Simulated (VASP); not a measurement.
# Ga₈P₇: saddle point by the improved dimer method

Ga₈P₇, defect, 15 atoms in the cell. PBE, improved dimer method; PAW potentials Ga_d, P (PBE set).

Path: a P atom hops into a neighbouring P vacancy; Atoms free in the vibrations (from 0): 1, 2, 6, 7, 11.

## Input

INCAR.step1:
```
PREC = Accurate ; ENCUT = 300
EDIFF = 1E-7 ; ISMEAR = 0
SIGMA = 0.05 ; LREAL = F
LASPH = T ; NELM = 100
ALGO = Normal ; LWAVE = F
LCHARG = F ; ISYM = 0
KPAR = 4 ; IBRION = 2
NSW = 100 ; ISIF = 2
EDIFFG = -0.005 ; POTIM = 0.5
```

INCAR.step2, as INCAR.step1 but for:
```
- EDIFF = 1E-7
- EDIFFG = -0.005
+ EDIFF = 1E-6
+ EDIFFG = -0.02
```

INCAR.step3, as INCAR.step2 but for:
```
- IBRION = 2
- NSW = 100
- ISIF = 2
- POTIM = 0.5
+ IBRION = 44
+ NSW = 300
```

INCAR.step4, as INCAR.step3 but for:
```
- EDIFF = 1E-6
- IBRION = 44
- NSW = 300
- EDIFFG = -0.02
+ EDIFF = 1E-7
+ IBRION = 5
+ NFREE = 2
+ POTIM = 0.015
+ NSW = 1
```

KPOINTS:
```
k-points
0
Gamma
  2 2 2
```

POSCAR.step1:
```
Ga8P7
1.0
   -3.8860303510     -2.2436006692      6.4308101003
    3.8860303510     -2.2436006692      6.4308101003
    0.0000000000      4.4872013384      6.4308101003
Ga P
8 7
Direct
    0.5646280000      0.5646280000      0.5646280000
    0.0646280000      0.0646280000      0.5646280000
    0.0646280000      0.5646280000      0.0646280000
    0.5646280000      0.0646280000      0.0646280000
    0.4353720000      0.4353720000      0.4353720000
    0.9353720000      0.9353720000      0.4353720000
    0.9353720000      0.4353720000      0.9353720000
    0.4353720000      0.9353720000      0.9353720000
    0.4426110000      0.4426110000      0.9426110000
    0.4426110000      0.9426110000      0.4426110000
    0.9426110000      0.4426110000      0.4426110000
    0.0573890000      0.0573890000      0.0573890000
    0.5573890000      0.5573890000      0.0573890000
    0.5573890000      0.0573890000      0.5573890000
    0.0573890000      0.5573890000      0.5573890000
```

POSCAR.step2:
```
Ga8P7
1.0
   -3.8860303510     -2.2436006692      6.4308101003
    3.8860303510     -2.2436006692      6.4308101003
    0.0000000000      4.4872013384      6.4308101003
Ga P
8 7
Direct
    0.5646280000      0.5646280000      0.5646280000
    0.0646280000      0.0646280000      0.5646280000
    0.0646280000      0.5646280000      0.0646280000
    0.5646280000      0.0646280000      0.0646280000
    0.4353720000      0.4353720000      0.4353720000
    0.9353720000      0.9353720000      0.4353720000
    0.9353720000      0.4353720000      0.9353720000
    0.4353720000      0.9353720000      0.9353720000
    0.4426110000      0.4426110000      0.9426110000
    0.4426110000      0.9426110000      0.4426110000
    0.9426110000      0.4426110000      0.4426110000
   -0.0573890000     -0.0573890000     -0.0573890000
    0.5573890000      0.5573890000      0.0573890000
    0.5573890000      0.0573890000      0.5573890000
    0.0573890000      0.5573890000      0.5573890000
```

POSCAR.step3:
```
Ga8P7                                   
1.0
   -3.8860303510     -2.2436006692      6.4308101003
    3.8860303510     -2.2436006692      6.4308101003
    0.0000000000      4.4872013384      6.4308101003
Ga P
8 7
Direct
    0.5672668251      0.5777711926      0.5611274189
    0.0692531612      0.0663320630      0.5722373737
    0.0719907701      0.5680533310      0.0657590139
    0.5645519578      0.0751951926      0.0676500067
    0.4398366720      0.4383893495      0.4361346236
    0.9406724664      0.9386609815      0.4344134511
    0.9384884836      0.4360145475      0.9400620170
    0.4279202263      0.9432737287      0.9417252533
    0.4482474322      0.4473076904      0.9501243876
    0.4486679120      0.9472204808      0.4468905349
    0.9501422818      0.4456417734      0.4466230150
    0.0026661588      0.0056536367      0.0045680727
    0.5660492384      0.5514930285      0.0631134955
    0.5658925120      0.0570956501      0.5628302288
    0.0638444826      0.5617654109      0.5581120501

   -0.0000003087      0.0000010189      0.0255444025
    0.0000029031      0.0657595557      0.1274522095
    0.0569548010     -0.0328798331      0.1274552594
   -0.0569425385     -0.0328739348      0.1274513723
   -0.0000000085     -0.0000018881      0.0251088090
   -0.0000030405      0.0645857324      0.1273043018
    0.0559335025     -0.0322954167      0.1272988961
   -0.0559598873     -0.0323059938      0.1273049413
    0.0000077717     -0.0026775698      0.0198308018
   -0.0023163413      0.0013470086      0.0198348231
    0.0023220958      0.0013398490      0.0198371718
    0.0000035512      0.0000028063     -0.9345833056
   -0.0000034122     -0.0026935157      0.0200505817
   -0.0023327249      0.0013449187      0.0200525069
    0.0023336365      0.0013472624      0.0200572285
```

POSCAR.step4:
```
Ga8P7
1.0
   -3.8860303510     -2.2436006692      6.4308101003
    3.8860303510     -2.2436006692      6.4308101003
    0.0000000000      4.4872013384      6.4308101003
Ga P
8 7
Selective dynamics
Direct
    0.5725465763      0.5721082782      0.5703446668  F F F
    0.0602941841      0.0598195820      0.6027872976  T T T
    0.0605930841      0.6019273946      0.0588190948  T T T
    0.5993834977      0.0603692507      0.0593338055  F F F
    0.4376074338      0.4360002172      0.4357449638  F F F
    0.9487743187      0.9475299785      0.4071616904  F F F
    0.9485138890      0.4062185835      0.9469742380  T T T
    0.4040945652      0.9479064315      0.9478099191  T T T
    0.4460764080      0.4457837117      0.9488993361  F F F
    0.4458569920      0.9505252631      0.4447797553  F F F
    0.9510129791      0.4454355069      0.4443848976  F F F
    0.0053610634      0.0040939980      0.0031533450  T T T
    0.5630883214      0.5624298052      0.0572222610  F F F
    0.5632746152      0.0575711414      0.5622977986  F F F
    0.0590126522      0.5621489149      0.5616578733  F F F
```

POSCAR.step5:
```
Ga8P7
1.0
   -3.8860303510     -2.2436006692      6.4308101003
    3.8860303510     -2.2436006692      6.4308101003
    0.0000000000      4.4872013384      6.4308101003
Ga P
8 7
Selective dynamics
Direct
    0.5671850178      0.5671855751      0.5671844259  F F F
    0.0659089698      0.0659093549      0.5601591554  T T T
    0.0659110505      0.5601563235      0.0659105520  T T T
    0.5601585233      0.0659102752      0.0659095279  F F F
    0.4381294821      0.4381298465      0.4381291913  F F F
    0.9391290917      0.9391295708      0.4197336803  F F F
    0.9391305233      0.4197329260      0.9391303867  T T T
    0.4197329939      0.9391307923      0.9391301501  T T T
    0.4455524356      0.4455520336      0.9459871294  F F F
    0.4455514356      0.9459883612      0.4455516530  F F F
    0.9459878835      0.4455517135      0.4455521934  F F F
    0.0439701069      0.0439699706      0.0439697916  T T T
    0.5602504994      0.5602505551      0.0605410169  F F F
    0.5602500840      0.0605412393      0.5602498907  F F F
    0.0605409026      0.5602504622      0.5602502554  F F F
```

Commands (each step's output is kept before the next begins):
```
cat potpaw_PBE.64/Ga_d/POTCAR potpaw_PBE.64/P/POTCAR > POTCAR
cp INCAR.step1 INCAR
cp POSCAR.step1 POSCAR
mpirun -np 4 vasp_std > vasp.out
cp INCAR.step2 INCAR
cp POSCAR.step2 POSCAR
mpirun -np 4 vasp_std > vasp.out
# the block under the positions in POSCAR is the starting axis: the straight line between the two relaxed ends
cp INCAR.step3 INCAR
cp POSCAR.step3 POSCAR
mpirun -np 4 vasp_std > vasp.out
# POSCAR: the saddle point
cp INCAR.step4 INCAR
cp POSCAR.step4 POSCAR
mpirun -np 4 vasp_std > vasp.out
# POSCAR: the relaxed minimum
cp POSCAR.step5 POSCAR
mpirun -np 4 vasp_std > vasp.out
```

## Result

- Barrier (eV): 0.129
- Barrier with zero-point energies (eV): 0.087
- Imaginary frequency (cm⁻¹): 99
- Imaginary modes at the saddle: 1
- Attempt frequency (THz): 71.4
- Force evaluations of the dimer: 52
- Largest force left (eV/Å): 0.0156

Vibrations (cm⁻¹; a negative value is imaginary):

| Mode | Minimum | Saddle |
|---|---|---|
| 1 | 300 | 176 |
| 2 | 289 | 173 |
| 3 | 234 | 167 |
| 4 | 215 | 162 |
| 5 | 196 | 160 |
| 6 | 185 | 156 |
| 7 | 182 | 154 |
| 8 | 178 | 147 |
| 9 | 171 | 143 |
| 10 | 165 | 133 |
| 11 | 140 | 125 |
| 12 | 119 | 97 |
| 13 | 109 | 94 |
| 14 | 73 | 45 |
| 15 | 56 | -99 |

Harmonic rate, classical:

| Temperature (K) | Jumps per second |
|---|---|
| 300 | 4.9e+11 |

The cell is GaP (16 atoms) with one P atom missing.

Limits: the run has no spin polarisation, which an open-shell defect would need; the cell holds 15 atoms, so the vacancy or interstitial meets its own images and the barrier isn't that of a lone defect; the attempt frequency counts five atoms alone, the hopping one and four around it, while all others are held.

VASP 6.6.1 took 2577 s on 4 cores (Intel Xeon 6975P-C (Granite Rapids)), a shared host.
